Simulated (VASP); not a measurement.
# A VASP 6.6.1 single-point calculation on BaF2

INCAR

```
NELM = 120
NBANDS = 24
IVDW = 12
ENCUT = 520
EDIFF = 1E-7
SIGMA = 0.02
LCHARG = .FALSE.
LASPH = .TRUE.
LREAL = .FALSE.
PREC = Accurate
IBRION = -1
NSW = 0
ISMEAR = -1
LWAVE = .FALSE.
ISIF = 2
GGA = PE
```

KPOINTS

```
KPOINTS created by Atomic Simulation Environment
0
Gamma
8 8 8
0 0 0
```

POSCAR

```
Ba F
 1.0000000000000000
     0.0000000000000000    3.1126495906999998    3.0829897901000001
     3.1126495906999998    0.0000000000000000    3.0829897901000001
     3.1126495906999998    3.1126495906999998    0.0000000000000000
 Ba  F
   1   2
Cartesian
  0.0000000000000000  0.0000000000000000  0.0000000000000000
  1.5563247953499999  1.5563247953499999  1.5414948950500000
  4.6689743860499995  4.6689743860499995  4.6244846851499997
```

The recommended PBE PAW datasets give the neutral cell 24 valence electrons.

Command

```
mpirun -np 1 vasp_std
```

**Question.** Predict the outcome of this run.

**Answer.** It converged. Results: gap between bands v and c on the k mesh 6.74 eV; least direct gap on the k mesh 6.81 eV; pressure 1.1 GPa. Band v is the last that the valence electrons fill when counted band by band, and c is the next.

OSZICAR

```
N       E                     dE             d eps       ncg     rms          rms(c)
DAV:   1     0.130032005260E+03    0.13003E+03   -0.12551E+04  2840   0.930E+02
DAV:   2    -0.126029739842E+02   -0.14263E+03   -0.13711E+03  3608   0.227E+02
DAV:   3    -0.187944824556E+02   -0.61915E+01   -0.61606E+01  3584   0.432E+01
DAV:   4    -0.188796084922E+02   -0.85126E-01   -0.85114E-01  3256   0.497E+00
DAV:   5    -0.188808642264E+02   -0.12557E-02   -0.12557E-02  3592   0.503E-01    0.855E+00
DAV:   6    -0.170971276266E+02    0.17837E+01   -0.61242E+00  3168   0.168E+01    0.415E+00
DAV:   7    -0.170845399949E+02    0.12588E-01   -0.20612E-01  3248   0.288E+00    0.222E+00
DAV:   8    -0.171025790507E+02   -0.18039E-01   -0.62771E-02  2944   0.216E+00    0.295E-01
DAV:   9    -0.171074649171E+02   -0.48859E-02   -0.71306E-03  3464   0.512E-01    0.139E-01
DAV:  10    -0.171106212379E+02   -0.31563E-02   -0.25721E-03  3056   0.280E-01    0.330E-02
DAV:  11    -0.171106130355E+02    0.82025E-05   -0.95088E-05  3504   0.678E-02    0.156E-02
DAV:  12    -0.171106378667E+02   -0.24831E-04   -0.30944E-05  2944   0.320E-02    0.372E-03
DAV:  13    -0.171106382199E+02   -0.35324E-06   -0.48344E-07  3616   0.443E-03    0.236E-03
DAV:  14    -0.171106388137E+02   -0.59380E-06   -0.52083E-07  2904   0.484E-03    0.773E-04
DAV:  15    -0.171106388095E+02    0.42605E-08   -0.20963E-08  3096   0.100E-03
   1 F= -.17510823E+02 E0= -.17510823E+02  d E =-.354438E-11
```

Standard output (part)

```
POSCAR found type information on POSCAR BaF
 POSCAR found :  2 types and       3 ions
 LDA part: xc-table for (Slater+PW92), standard interpolation
 POSCAR, INCAR and KPOINTS ok, starting setup
 WAVECAR not read
 entering main loop
```

On sound settings PBE gives a gap of 6.74 eV on its mesh and a pressure of 2.2 GPa for the intended cell.

The VASP run behind this (3 atoms in its input) needed 97 s of wall time on one MPI rank of Intel Xeon Platinum 8488C. The host was shared with other jobs, which can slow a run.
